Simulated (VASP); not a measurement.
# Zr: core levels, initial state, 5 variants

Zr, slab, 5 atoms in the cell. PBE, core levels, initial state; PAW potentials Zr_sv (PBE set).

| Cell | Core level of Zr (eV) | Time (s) |
|---|---|---|
| as given | 169.25 | 25 |
| last atom moved along z (Å) = 0.01 | 169.26 | 26 |
| last atom moved along z (Å) = 0.02 | 169.26 | 26 |
| last atom moved along z (Å) = 0.05 | 169.27 | 25 |
| last atom moved along z (Å) = 0.1 | 169.29 | 25 |

Limits: Levels are depths of Zr 3d below the Fermi level; the Zr sites differ; the column shows the moved one.

## Input of the first row

INCAR:
```
GGA = PE
PREC = Accurate
ENCUT = 350
EDIFF = 1E-7
LREAL = False
LASPH = True
ALGO = Normal
NELM = 120
LWAVE = False
LCHARG = False
ISMEAR = 0
SIGMA = 0.02
KPAR = 4
ICORELEVEL = 1
```

KPOINTS:
```
k-points
0
Gamma
  9 9 1
```

POSCAR:
```
Zr
1.0
    3.2319982225      0.0000000000      0.0000000000
   -1.6159991113      2.7989925656      0.0000000000
    0.0000000000      0.0000000000     25.2940000000
Zr
5
Direct
    0.3333333333      0.6666666666      0.2965130070
    0.6666666667      0.3333333334      0.3982565035
    0.3333333333      0.6666666666      0.5000000000
    0.6666666667      0.3333333334      0.6017434965
    0.3333333333      0.6666666666      0.7034869930
```

Commands:
```
cat potpaw_PBE.64/Zr_sv/POTCAR > POTCAR
mpirun -np 4 vasp_std > vasp.out
```

VASP 6.6.1 took 25 s on 4 cores (AMD EPYC 9R45 (Zen 5)), a shared host.
